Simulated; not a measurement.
Theory: DFT PBE, scalar-relativistic, plane waves, PAW. All cells share a 420 eV cutoff and Γ-centred k meshes spaced about 0.3 Å⁻¹ or finer (0.25 for metals, 2π included). No spin polarisation.

All energies are static (0 K, no zero-point motion).

Two forms of Mg₂ZnS₃ were relaxed alike.

A.

```xyz
12
Lattice="5.9777 -3.4503 0.0000 5.9777 3.4503 0.0000 0.0000 0.0000 6.4342" Properties=species:S:1:pos:R:3 pbc="T T T"
Mg    4.0042    1.1639    0.0241
Mg    7.9512    1.1639    0.0241
Mg    7.9512   -1.1639    3.2412
Mg    4.0042   -1.1639    3.2412
Zn    5.9777   -2.3231    0.0311
Zn    5.9777    2.3231    3.2482
S     5.9777    2.3749    5.6172
S     4.0462   -1.1838    5.7092
S     7.9092   -1.1838    5.7092
S     5.9777   -2.3749    2.4002
S     4.0462    1.1838    2.4921
S     7.9092    1.1838    2.4921
```

B.

```xyz
6
Lattice="-1.9832 5.9578 2.8069 1.9832 -5.9578 2.8069 1.9832 5.9578 -2.8069" Properties=species:S:1:pos:R:3 pbc="T T T"
Mg    1.9832   -1.9665    2.8054
Mg    1.9832    1.9665    2.8054
Zn    0.0000    0.0000    0.0057
S     0.0000    5.9578    1.4862
S     1.9832    4.0204   -1.4462
S     0.0000    1.9374    1.3607
```

Question: Which would you expect to be lower, and how large is the difference?

Answer: A is lower, by 7 meV/atom. A has Mg and Zn ordered on wurtzite sites, space group Cmc2_1 (No. 36), 22.1 Å³/atom and a gap of 2.97 eV on its mesh; B has Mg and Zn ordered on zinc blende sites, space group Imm2 (No. 44), 22.1 Å³/atom and a gap of 2.85 eV. In A, Mg is surrounded by 4 S at 2.46–2.47 Å; Zn is surrounded by 4 S at 2.36–2.37 Å; S on a site of symmetry m has 2 Zn at 2.36–2.37 Å and 2 Mg at 2.46 Å; 1 more site not described. In B, Mg has 4 S at 2.45–2.47 Å; Zn is surrounded by 4 S at 2.36–2.39 Å; S on a site of symmetry mm2 has 2 Zn at 2.39 Å and 2 Mg at 2.47 Å; 1 more site not described. Both come from trial cells of a structure search.

Kohn–Sham gaps at this level usually fall short of measured ones. With atoms moved at random, A and B came back.

Wall times, where recorded: PBE cell relaxation (2 runs, 6 to 12 atoms), 66 to 76 s each on one thread; PBE phonon run, 7.1 min on 3 threads. They ran on Intel Xeon Platinum 8375C (Ice Lake). Launch command of the longest: `dft run input.yaml --threads 3 --pin off --max-ram 7680MiB --backend cpu --events-out ev --progress --plain --runs-dir out`. Each time covers all that its run computed. The hosts were shared, and the program was a development build.
